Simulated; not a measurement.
Level of theory: DFT PBE, scalar-relativistic, plane waves, PAW. All cells share a 420 eV cutoff and Γ-centred k meshes spaced at most about 0.3 Å⁻¹ (about 0.25 or finer for metals, 2π included). No spin polarisation.

Temperature and zero-point effects are left out.

Compare these two cells of AlV₂N₃, each relaxed at this level.

A.

```
Al V N
1.0
     2.77453    0.00000    0.00000
    -1.38727    2.40281    0.00000
     0.00000    0.00000    7.83889
Al V N
1 2 3
Direct
  0.66667 0.33333 0.50000
  0.66667 0.33333 0.83262
  0.66667 0.33333 0.16738
  0.33333 0.66667 0.00000
  0.33333 0.66667 0.33630
  0.33333 0.66667 0.66370
```

B.

```
Al V N
1.0
     3.32068    0.00000    0.00000
    -1.66034    2.87579    0.00000
     0.00000    0.00000   12.79447
Al V N
2 4 6
Direct
  0.33333 0.66667 0.25000
  0.66667 0.33333 0.75000
  0.33333 0.66667 0.92868
  0.33333 0.66667 0.57132
  0.66667 0.33333 0.07132
  0.66667 0.33333 0.42868
  0.33333 0.66667 0.08709
  0.33333 0.66667 0.41291
  0.33333 0.66667 0.75000
  0.66667 0.33333 0.25000
  0.66667 0.33333 0.58709
  0.66667 0.33333 0.91291
```

Problem. Which is lower in energy, and by how much?

Solution. B is lower, by 101 meV/atom. A has Al and V ordered on tungsten carbide sites, space group P-6m2 (No. 187), 8.7 Å³/atom and no gap on its mesh; B has space group P6_3/mmc (No. 194), 10.2 Å³/atom and no gap. Counting N atoms around Al and V (those within 1.25 times the shortest such distance or 1.15 times the sum of covalent radii, 1.27 where that leaves under three; a plus sign parts nearer from farther groups), A has Al 6, V 6 and B has Al 5, V 4+1. The lower one is the more open, so pressure narrows the difference. Both come from invented guesses.

Cells relaxed within their symmetry can be saddle points.
